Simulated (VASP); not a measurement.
# Sn: self-consistent run

Sn, Imma (no. 74), 2 atoms in the cell. LDA; PAW potentials Sn_d (LDA set).

The cell is changed on purpose: last atom moved by 0.05 Å along z, cell strained by +1.5% along z.

What the run is for: forces.

## Input

INCAR:
```
GGA = CA ; ISMEAR = 0
SIGMA = 0.04 ; LWAVE = F
LCHARG = F ; ISIF = 2
PREC = Accurate ; LASPH = T
LREAL = F ; ALGO = Normal
EDIFF = 1E-8 ; NELM = 120
GGA_COMPAT = F ; ENCUT = 620
KPAR = 4 ; NBANDS = 34
ADDGRID = F
```

KPOINTS:
```
Automatic mesh
0
Gamma
  14 14 14
  0 0 0
```

POSCAR:
```
Sn
1.0
    0.0000000000      3.2333428000      3.2818429420
    3.2333428000      0.0000000000      3.2818429420
    3.2333428000      3.2333428000      0.0000000000
Sn
2
Direct
    0.7500000000      0.7500000000      0.7500000000
    0.5077319400      0.5077319400      0.4922680600
```

Commands:
```
cat potpaw_LDA.64/Sn_d/POTCAR > POTCAR
mpirun -np 4 vasp_std > vasp.out
```

## Result

- Pressure (GPa): -0.42
- Gap on the mesh (eV): 0.000
- Fermi level (eV): 5.310

The largest force is 0.377 eV/A.

VASP 6.6.1 took 440 s on 4 cores (Intel Xeon Platinum 8488C (Sapphire Rapids)), a shared host.
